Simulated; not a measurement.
# A N vacancy in β-Si3N4, 41 atoms, charge +1 (first site at 0.700, 0.670, 0.417 in fractions of the cell)

All numbers come from an electronic-structure code (PAW, plane waves, no spin–orbit coupling) at the single k point (¼, ¼, ¼) without its symmetry partners. The atoms were relaxed with PBEsol in a fixed cell; other functionals are single points on those atoms unless said otherwise. The valence top and gap of the host come from its small cell on a dense mesh, with the band extrema sought between the mesh points, lined up by the mean potential, PBEsol gap 4.19 eV, HSE06 gap 5.76 eV, r²SCAN gap 4.98 eV. The charge correction uses an assumed dielectric constant of 8.

Cell: a = 7.625 Å, b = 7.625 Å, c = 8.731 Å, α = 90.00°, β = 90.00°, γ = 120.00°.

Nearest atoms after relaxation, from the placed atom (for vacancies from the middle of the vacant sites): Si at 1.72 Å, Si at 1.73 Å, Si at 1.84 Å, N at 2.77 Å, N at 2.77 Å, N at 2.78 Å, N at 2.79 Å, N at 2.79 Å.

Chemical potentials μ are those of reference phases of the elements at zero temperature by the same functional (the usual solids, diamond for C, grey Sn, and the molecules H2, N2, O2, F2, Cl2, Br2 and S8).

| functional | E(defect) − E(host) − Σ nμ + q·E_VBM (eV) | monopole (eV) | alignment (eV) | formation energy at E_F = VBM (eV) | moment (μB) | wall time, shared host |
| --- | --- | --- | --- | --- | --- | --- |
| PBEsol | 3.78 | 0.33 | -0.18 | 3.93 | 0 (no spin) | 4.1 s on NVIDIA GB300 (relaxation) |

Task: Estimate the formation energy and moment that HSE06 gives on these atoms.

Result: 3.39 eV at E_F = VBM (3.22 eV before the monopole term 0.33 eV and the alignment -0.16 eV), moment 0 (no spin). r²SCAN gives 4.14 eV.

HSE06 one-electron levels near the gap (the ten most localised at most), from the host's valence top, not corrected for the charge's images:

```csv
level (eV),spin,filling,atoms sharing it,element of the atom with most weight
3.71,both,0.00,6.3,Si
3.83,both,0.00,6.4,Si
5.71,both,0.00,18.3,spread
```

r²SCAN one-electron levels near the gap (the ten most localised at most), from the host's valence top, not corrected for the charge's images:

```tsv
level (eV)	spin	filling	atoms sharing it	element of the atom with most weight
2.84	both	0.00	6.3	Si
2.94	both	0.00	6.5	Si
4.87	both	0.00	18.3	spread
```

All elements are taken at their own reference at once; growth conditions shift these energies, within the limits that competing phases set.

One k point and a cell of this size can leave errors of several tenths of an eV in such numbers.
